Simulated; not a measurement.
SiP5: competing structures

Computed with an electronic-structure code, DFT PBE, scalar-relativistic, plane waves, PAW. All cells share a 420 eV cutoff and Γ-centred k meshes spaced at most about 0.3 Å⁻¹ (about 0.25 or finer for metals, 2π included). No spin polarisation.

The zero of energy is the elements' standard structures at the same level; no fitted shifts are applied. The references include black phosphorus.

These are static total energies at zero pressure. Only the structures computed here compete, so a lower one can exist. No dispersion correction is applied, so the spacing and binding between layers, chains or molecules are poorly described (P-3m1, P3m1, P-31m, C2/m, P-6m2 and others), and this can change margins and order among such cells. Kohn–Sham gaps at this level usually fall short of measured ones. In Cm, P3m1, P2/m, R-3m, P-6m2 and others an odd number of electrons in the primitive cell allows no gap without spin; a larger cell or a magnetic state could open one. The reference form of P is held partly by dispersion forces, which this level lacks.

Invented guesses were relaxed alike, and ends that match in structure were merged. ΔE counts from the first row. Coordination counts P atoms around Si (those within 1.25 times the shortest such distance or 1.15 times the sum of covalent radii, 1.27 where that leaves under three; a plus sign parts nearer from farther groups; the shortest distance is added where it exceeds 1.18 times the sum of covalent radii). The ends were matched against large subsets of the Crystallography Open Database and the Materials Project, so a missing match doesn't prove that a structure is unreported.

| # | reached from | type and space group | atoms | Å³/atom | coordination | ΔE (meV/atom) | gap on mesh (eV) | in databases |
| --- | --- | --- | --- | --- | --- | --- | --- | --- |
| 1 | a cell proposed by chemical analogy | P-3m1 (No. 164) | 12 | 21.6 | Si 3 | 0 | 0.00 | no match |
| 2 | a cell proposed by chemical analogy | Cm (No. 8) | 6 | 16.5 | Si 3+3 | 43 | 0.00 | no match |
| 3 | a cell proposed by chemical analogy | P3m1 (No. 156) | 6 | 16.9 | Si 3+3 | 56 | 0.00 | no match |
| 4 | BaBi5 type (P2/m) | P2/m (No. 10) | 6 | 15.3 | Si 6 | 80 | 0.00 | no match |
| 5 | a cell proposed by chemical analogy | P-31m (No. 162) | 12 | 21.4 | Si 3 | 90 | 0.00 | no match |
| 6 | a cell proposed by chemical analogy | C2/m (No. 12) | 12 | 20.5 | Si 2 | 136 | 0.13 | no match |
| 7 | random cell | R-3m (No. 166) | 6 | 16.8 | Si 6 | 560 | 0.00 | no match |
| 8 | MgCd5 type (P-6m2) | P-6m2 (No. 187) | 6 | 15.1 | Si 6 from 2.6 Å | 744 | 0.00 | no match |
| 9 | EuAg5 type (P6/mmm) | P6/mmm (No. 191) | 6 | 16.1 | Si 6 from 2.7 Å | 804 | 0.00 | no match |
| 10 | Be5Au type (F-43m) | F-43m (No. 216) | 6 | 15.5 | Si 16 from 3.0 Å | 867 | 0.00 | no match |
| 11 | random cell | P6/mmm (No. 191) | 6 | 25.8 | Si 2 | 1016 | 0.00 | no match |

The lowest: Space group P-3m1 (No. 164), trigonal, a = 3.439 Å, c = 25.266 Å. Around Si lie 3 P at 2.25 Å and 1 Si at 2.35 Å; P on its first site has 3 Si at 2.25 Å; P on its second site has 3 P at 2.30 Å; P on its third site has 3 P at 2.30 Å and 3 P at 2.74 Å; P on its fourth site is surrounded by 3 P at 2.30 Å and 3 P at 2.74 Å; 1 more site not described. Its energy over the elements is −0.02 eV/atom. The formation energy is too near zero to say whether this cell lies below the elements. An observed structure of this formula, if there is one, may be missing.

```
CELL_PARAMETERS angstrom
3.43913 0.00000 0.00000
-1.71956 2.97837 0.00000
0.00000 0.00000 25.26648
ATOMIC_POSITIONS crystal
Si 0.00000 0.00000 0.95351
Si 0.00000 0.00000 0.04649
P 0.66667 0.33333 0.91195
P 0.33333 0.66667 0.08805
P 0.33333 0.66667 0.73838
P 0.00000 0.00000 0.69249
P 0.66667 0.33333 0.26162
P 0.00000 0.00000 0.30751
P 0.66667 0.33333 0.61796
P 0.33333 0.66667 0.57201
P 0.33333 0.66667 0.38204
P 0.66667 0.33333 0.42799
```

The second: Space group Cm (No. 8), monoclinic, a = 5.975 Å, b = 10.393 Å, c = 3.768 Å, β = 121.9°. Around Si lie 3 P at 2.35–2.40 Å and 3 P at 2.74 Å; P on a site of symmetry 1 is surrounded by 3 P at 2.26–2.32 Å and 3 P at 2.91–2.92 Å; around P on a second site of symmetry 1 lie 2 P at 2.26–2.32 Å, 1 Si at 2.35 Å and 1 Si at 2.74 Å; around P on a site of symmetry m lie 2 P at 2.27 Å, 1 Si at 2.40 Å, 1 Si at 2.74 Å and 2 P at 2.91 Å. Counting P atoms around Si, the first has Si 3 and the second has Si 3+3. The first holds Si–Si pairs (shortest 2.35 Å) and P–P nets (shortest 2.30 Å); the second holds P–P nets (shortest 2.26 Å). Cells relaxed within their symmetry can be saddle points. Some types were kept out of the candidates beforehand, so the set may lack a known form.
